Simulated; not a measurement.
Level of theory: DFT PBE, scalar-relativistic, plane waves, PAW. All cells share a 420 eV cutoff and Γ-centred k meshes spaced at most about 0.3 Å⁻¹ (about 0.25 or finer for metals, 2π included). No spin polarisation in the final relaxations.

Each of these unrelaxed guesses is relaxed in cell and atoms within its symmetry. A guess keeps its type if space group and coordination stay and the shape of the cell changes little (axis ratios within about 15 %, angles within 6°); the volume may change.

1. Mg2ZnTe3

Space group I4/mmm (No. 139). a = 4.157 Å, b = 4.157 Å, c = 17.635 Å, α = 90.00°, β = 90.00°, γ = 90.00°
```csv
atom,site,symmetry,x,y,z
Mg,4e,4mm,0.5000,0.5000,0.1667
Zn,2a,4/mmm,0.0000,0.0000,0.0000
Te,4e,4mm,0.5000,0.5000,0.3333
Te,2b,4/mmm,0.5000,0.5000,0.0000
```

2. Sn3Te2O

Space group P6mm (No. 183). a = 6.284 Å, b = 6.284 Å, c = 4.413 Å, α = 90.00°, β = 90.00°, γ = 120.00°
| atom | site | symmetry | x | y | z |
| --- | --- | --- | --- | --- | --- |
| Sn | 3c | 2mm | 0.5000 | 0.5000 | 0.4595 |
| Te | 2b | 3m. | 0.6667 | 0.3333 | 0.9631 |
| O | 1a | 6mm | 0.0000 | 0.0000 | 0.8888 |

3. Al2Cu3

Space group P-6m2 (No. 187). a = 2.724 Å, b = 2.724 Å, c = 21.658 Å, α = 90.00°, β = 90.00°, γ = 120.00°
```csv
atom,site,symmetry,x,y,z
Al,2i,3m.,0.6667,0.3333,0.7000
Al,2i,3m.,0.6667,0.3333,0.9000
Cu,2h,3m.,0.3333,0.6667,0.6000
Cu,2h,3m.,0.3333,0.6667,0.8000
Cu,1c,-6m2,0.3333,0.6667,0.0000
Cu,1f,-6m2,0.6667,0.3333,0.5000
```

4. Sn3PbSe4

Space group Pmmm (No. 47). a = 4.321 Å, b = 6.111 Å, c = 8.643 Å, α = 90.00°, β = 90.00°, γ = 90.00°
```tsv
atom	site	symmetry	x	y	z
Sn	2q	mm2	0.0000	0.0000	0.7500
Sn	1h	mmm	0.5000	0.5000	0.5000
Pb	1f	mmm	0.5000	0.5000	0.0000
Se	2r	mm2	0.0000	0.5000	0.7500
Se	1b	mmm	0.5000	0.0000	0.0000
Se	1d	mmm	0.5000	0.0000	0.5000
```

Problem. Which keep their type?

Solution. Guesses 1, 3 and 4 keep their type.

```
guess  kept  start group  end group  V start (Å³/atom)  V end  b/a and c/a, end over start  nearest neighbours start  nearest neighbours end
    1   yes       I4/mmm     I4/mmm               25.4   25.9                   1.00, 1.01          Mg 6, Te 6, Zn 6        Mg 6, Te 6, Zn 6
    2    no         P6mm       P6mm               25.2   32.7                   1.00, 1.24          O 18, Sn 8, Te 6         O 6, Sn 8, Te 3
    3   yes        P-6m2      P-6m2               13.9   13.3                   1.00, 0.94              Al 12, Cu 12            Al 12, Cu 12
    4   yes         Pmmm       Pmmm               28.5   28.4                   1.00, 1.00          Pb 6, Se 6, Sn 6        Pb 6, Se 6, Sn 6
```

Neighbours count within 15 % of an atom's shortest distance; end groups are read at 0.02 Å (0.05 Å in metals).

Weakly bound directions are ill-defined at this level, which has no dispersion term (Sn3Te2O P6mm). These runs have no spin–orbit coupling, which can matter for Pb and Te. Cells relaxed within their symmetry can be saddle points.

Timing: 4 of the runs behind this (PBE cell relaxation; inputs of 6 to 10 atoms) took 4.5 to 12 min of wall time each, on one thread of Intel Xeon Platinum 8259CL (Skylake/Cascade Lake) or Intel Xeon at 2.5 GHz (Skylake/Cascade Lake). Launch command: `dft run input.yaml --threads 1 --pin off --max-ram 2560MiB --backend cpu --events-out ev --progress --plain --runs-dir out`. The hosts were shared, so the times are rough. The program was a development build.
